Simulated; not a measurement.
**NaAcO2 in the NaFeO2-type structure**

Level of theory: DFT, PBE, scalar-relativistic, no spin polarisation; plane waves to 600 eV with PAW datasets, Γ-centred 8×8×8 mesh, 0.05 eV Gaussian smearing; PAW files: the program's generated set soft_2.

```
Na Ac O
1.0
     1.90999    1.10274    5.69527
    -1.90999    1.10274    5.69527
     0.00000   -2.20547    5.69527
Na Ac O
1 1 2
Direct
  0.50000 0.50000 0.50000
  0.00000 0.00000 0.00000
  0.26005 0.26005 0.26005
  0.73995 0.73995 0.73995
```

The cell came from substitution into a structure type; whether the compound takes it is for experiment to say.

The geometry was relaxed with PBE and stays fixed; the gap of the first row includes a band path, the others are on their meshes. A negative pressure means that the level wants a smaller cell.

```tsv
level	k-mesh	gap (eV)	P (GPa)	f electrons (Löwdin)	rough cost (core-min)
PBE	8×8×8	2.84	0.1	0.64	–
r²SCAN	8×8×8	3.45	-1.2	0.62	0.25
PBEsol	8×8×8	2.73	-2.9	0.65	0.15
PBE with spin–orbit coupling	8×8×8	2.65	-0.1	0.61	1
```

**Question.** Give the gap and the pressure for LDA (8×8×8).

**Answer.** Gap 2.67 eV, pressure -5.4 GPa; cost roughly 9 core-seconds.

**Why the levels differ.**

To first order a pressure P at this geometry moves the equilibrium volume by ΔV/V ≈ P/B0, with B0 = 49 GPa from PBE's equation of state: r²SCAN −1.17/49.1 = −2.4 %, about 17.6 Å³/atom; PBEsol −2.88/49.1 = −5.9 %, about 16.9 Å³/atom; LDA −5.43/49.1 = −11.0 %, about 16.0 Å³/atom (from 17.99). These are estimates, not relaxations, and those over 6 % overshoot where the cell shrinks, since it stiffens.

The pressures rise from LDA over PBEsol to PBE. The gradient terms favour an uneven density and so weaken the binding; PBEsol's are smaller than PBE's, and LDA has none.

Spin–orbit coupling narrows the gap on the mesh by 0.19 eV: it mixes and splits the levels near the band edges, and the outer parts move into the gap.

Kohn–Sham gaps of semilocal functionals lie under measured ones, often by a third or more.

Pressures are a third of the stress tensor's trace; costs are rough, on shared cores.
